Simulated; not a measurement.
The calculation used DFT PBE, scalar-relativistic, plane waves, PAW. Settings: cutoff 420 eV, Γ-centred meshes spaced at most about 0.3 Å⁻¹, and about 0.25 Å⁻¹ or finer for metals (2π included), Gaussian smearing. No spin polarisation.

These are static total energies at zero pressure.

Compare these two cells of Ti3W2N5, each relaxed at this level.

A.

```
Ti W N
1.0
     2.88394    0.00000    0.00000
    -1.44197    2.49757    0.00000
     0.00000    0.00000   13.89954
Ti W N
3 2 5
Cartesian
  0.0000 0.0000 11.2170
  0.0000 0.0000 2.6825
  0.0000 0.0000 0.0000
  0.0000 0.0000 5.5140
  0.0000 0.0000 8.3855
  1.4420 0.8325 9.7149
  1.4420 0.8325 12.5359
  1.4420 0.8325 1.3637
  1.4420 0.8325 4.1846
  1.4420 0.8325 6.9498
```

B.

```
Ti W N
1.0
     2.87409    0.00000    0.00000
    -1.43704    2.48903    0.00000
     0.00000    0.00000   13.95710
Ti W N
3 2 5
Direct
  0.00000 0.00000 0.09534
  0.00000 0.00000 0.50000
  0.00000 0.00000 0.90466
  0.00000 0.00000 0.29863
  0.00000 0.00000 0.70137
  0.66667 0.33333 0.00000
  0.66667 0.33333 0.20261
  0.66667 0.33333 0.39596
  0.66667 0.33333 0.60404
  0.66667 0.33333 0.79739
```

Question: Which placement of the atoms is lower in energy, and by how much?

Answer: B is lower, by 99 meV/atom. The two share one framework of sites and differ in which element sits where. A has Ti and W ordered on tungsten carbide sites, space group P-6m2 (No. 187), 10.0 Å³/atom and no gap on its mesh; B has Ti and W ordered on tungsten carbide sites, space group P-6m2 (No. 187), 10.0 Å³/atom and no gap. Counting N atoms around Ti and W (those within 1.25 times the shortest such distance or 1.15 times the sum of covalent radii), A and B both have Ti 6, W 6. In A, Ti on a site of symmetry 3m has 6 N at 2.12–2.24 Å, 1 Ti at 2.68 Å, 1 W at 2.83 Å and 6 Ti at 2.88 Å; around W lie 6 N at 2.13–2.20 Å, 1 Ti at 2.83 Å and 7 W at 2.87–2.88 Å; N on a site of symmetry 3m has 3 W at 2.13 Å and 3 Ti at 2.24 Å; 3 more sites not described. In B, Ti on a site of symmetry 3m has 6 N at 2.13–2.23 Å, 1 Ti at 2.66 Å, 1 W at 2.84 Å and 6 Ti at 2.87 Å; W is surrounded by 6 N at 2.13–2.14 Å, 2 Ti at 2.81–2.84 Å and 6 W at 2.87 Å; around N on a site of symmetry -6m2 lie 6 Ti at 2.13 Å; 3 more sites not described. Both come from invented guesses.

These runs have no spin–orbit coupling, which can matter for W. Cells relaxed within their symmetry can be saddle points.
